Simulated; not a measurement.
Theory: DFT PBE, scalar-relativistic, plane waves, PAW. Each cell gets a short relaxation within its symmetry: 420 eV, a coarse mesh through Γ, smearing of 0.2 eV, at most 16 steps to 0.08 eV/Å and 0.8 GPa. No spin polarisation. Energies are free energies per atom, good to about 0.1 eV/atom between metallic cells, end volumes are rough, and groups of ends are read at 0.1 Å.

Two unrelaxed guesses for ScW:

A.

```
Sc W
1.0
     3.12573    0.00000    0.00000
     0.00000    3.12573    0.00000
     0.00000    0.00000    3.86236
Sc W
1 1
Direct
  0.50000 0.50000 0.50000
  0.00000 0.00000 0.00000
```

B.

```
Sc W
1.0
     2.90491    0.00000    0.00000
     0.00000    2.90491    0.00000
     0.00000    0.00000    3.58182
Sc W
1 1
Direct
  0.00000 0.00000 0.00000
  0.50000 0.50000 0.50000
```

**Question.** Which is lower as given, and which after relaxing?

**Answer.** As given, A is lower by 0.34 eV/atom. Relaxed, both fall into the same structure; the 0.03 eV/atom left between them can come from the coarse meshes, unlike moments or the loose tolerances. A goes from P4/mmm at 18.9 Å³/atom to P4/mmm at 18.4 Å³/atom and gains 0.27 eV/atom. B goes from P4/mmm at 15.1 Å³/atom to P4/mmm at 18.4 Å³/atom and gains 0.58 eV/atom. The closest pair in A goes from Sc–W at 2.94 Å to Sc–Sc and W–W at 2.77 Å. The closest pair in B goes from Sc–W at 2.73 Å to Sc–Sc and W–W at 2.77 Å. At the end, in A: Sc is surrounded by 4 Sc at 2.77 Å and 8 W at 3.10 Å; W has 4 W at 2.77 Å and 8 Sc at 3.10 Å. The lowest end among all the guesses of this search lies 0.21 eV/atom under the better of the two.

Spin–orbit coupling, which can matter for W, is left out.

Time and hardware: of two of the runs behind this (PBE cell relaxation; inputs of 2 atoms), the shorter took 12 s of wall time and the longer 20 s, on one thread of Intel Xeon at 2.7 GHz. Launch command: `dft run input.yaml --threads 1 --pin off --max-ram 2560MiB --backend cpu --events-out ev --progress --plain --runs-dir out`. The hosts were shared, and the program was a development build.
